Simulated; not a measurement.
Crystal: CrTe2.

```
Cr Te
1.0
     1.99821    1.15367    6.04134
    -1.99821    1.15367    6.04134
     0.00000   -2.30733    6.04134
Cr Te
1 2
Cartesian
  0.0000 0.0000 0.0000
  0.0000 0.0000 4.5673
  0.0000 0.0000 13.5568
```

The cell was built by a generator and needn't be a form met in nature.

Base run:

- Program: an electronic-structure code
- Functional: PBE
- Potentials or basis: built-in PAW
- Cutoff: 420 eV (not typed: the program's choice for these potentials)
- k mesh: 6 × 6 × 6
- Occupations: gaussian, width 0.05 eV
- Spin: collinear spin, program default start

Its results: pressure -1.7 GPa; site moments Cr +2.88; Te -0.15 μB; largest force 0.199 eV/Å.

Problem. The run is repeated on the same cell with these changes: fixed moment from none to 0 μB; hubbard terms from none to Cr d U = 7 eV; hubbard projectors from none to ortho-atomic (the default). What comes out?

Solution. Pressure 5.6 GPa; site moments Cr +1.95; Te -0.57 μB; largest force 0.576 eV/Å.

Caveats: a cell with one magnetic atom can't hold antiferromagnetic order, which such compounds often take (some runs); the magnetic or orbital state may not be the lowest (some runs); the total moment is fixed, so each spin has its own Fermi level (some runs); the U is typed as a test and isn't derived for this compound (some runs); the thresholds are loose for stress (some runs).

Wall times with 3 atoms in the input: PBE single point, 6 s; PBE+U single point, 8.1 min. They ran on 2 threads of Arm Neoverse V2. Launch command: `dft run input.yaml --threads 2 --pin off --max-ram 5632MiB --backend cpu --events-out ev --progress --plain --runs-dir out`. This isn't a like-for-like benchmark. The hosts were shared, and the program was a development build.
